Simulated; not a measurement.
Method: DFT PBE, scalar-relativistic, plane waves, PAW. All cells share a 420 eV cutoff and Γ-centred k meshes spaced at most about 0.3 Å⁻¹ (about 0.25 or finer for metals, 2π included). No spin polarisation.

All energies are static (0 K, no zero-point motion).

**Question.** Order these relaxed structures of La6YO by energy, lowest first, with the energy over the lowest of them.
A.

```cif
data_structure
_symmetry_space_group_name_H-M 'R-3m:H'
_symmetry_Int_Tables_number 166
_cell_length_a 10.0173
_cell_length_b 10.0173
_cell_length_c 9.1788
_cell_angle_alpha 90.000
_cell_angle_beta 90.000
_cell_angle_gamma 120.000
_cell_volume 797.65
loop_
_atom_site_label
_atom_site_type_symbol
_atom_site_symmetry_multiplicity
_atom_site_Wyckoff_symbol
_atom_site_fract_x
_atom_site_fract_y
_atom_site_fract_z
_atom_site_occupancy
La1 La 18 h 0.78565 0.21435 0.49411 1
Y1 Y 3 b 0.00000 0.00000 0.50000 1
O1 O 3 a 0.00000 0.00000 0.00000 1
```

B.

```cif
data_structure
_symmetry_space_group_name_H-M 'R-3m:H'
_symmetry_Int_Tables_number 166
_cell_length_a 3.7306
_cell_length_b 3.7306
_cell_length_c 64.4587
_cell_angle_alpha 90.000
_cell_angle_beta 90.000
_cell_angle_gamma 120.000
_cell_volume 776.91
loop_
_atom_site_label
_atom_site_type_symbol
_atom_site_symmetry_multiplicity
_atom_site_Wyckoff_symbol
_atom_site_fract_x
_atom_site_fract_y
_atom_site_fract_z
_atom_site_occupancy
La1 La 6 c 0.00000 0.00000 0.28731 1
La2 La 6 c 0.33333 0.66667 0.24079 1
La3 La 6 c 0.66667 0.33333 0.18842 1
Y1 Y 3 a 0.00000 0.00000 0.00000 1
O1 O 3 b 0.33333 0.66667 0.16667 1
```

C.

```cif
data_structure
_symmetry_space_group_name_H-M 'P-3m1'
_symmetry_Int_Tables_number 164
_cell_length_a 3.7438
_cell_length_b 3.7438
_cell_length_c 21.4028
_cell_angle_alpha 90.000
_cell_angle_beta 90.000
_cell_angle_gamma 120.000
_cell_volume 259.79
loop_
_atom_site_label
_atom_site_type_symbol
_atom_site_symmetry_multiplicity
_atom_site_Wyckoff_symbol
_atom_site_fract_x
_atom_site_fract_y
_atom_site_fract_z
_atom_site_occupancy
La1 La 2 d 0.66667 0.33333 0.56540 1
La2 La 2 d 0.33333 0.66667 0.13872 1
La3 La 2 c 0.00000 0.00000 0.27902 1
Y1 Y 1 a 0.00000 0.00000 0.00000 1
O1 O 1 b 0.00000 0.00000 0.50000 1
```

**Answer.** B (0 meV/atom), C (10 meV/atom), A (104 meV/atom). Forms: B R-3m; C P-3m1; A R-3m. Counting La or Y atoms around O (for each partner element, those within 1.25 times its shortest distance or 1.15 times the sum of covalent radii, where it is the nearest in units of that sum or under 1.3): B has O 6; C has O 6; A has O 6. All come from invented guesses. The lowest form computed isn't among them: it has space group R-3 (No. 148), 32.6 Å³/atom and lies 17 meV/atom below the best shown.

For metals, differences of a few meV/atom aren't resolved. A magnetic state wasn't ruled out in cells without spin, among them R-3m at 32.4 Å³/atom, P-3m1, R-3m at 33.2 Å³/atom. Cells relaxed within their symmetry can be saddle points. Some candidate types were left out of the draw beforehand, so a known form may be missing.
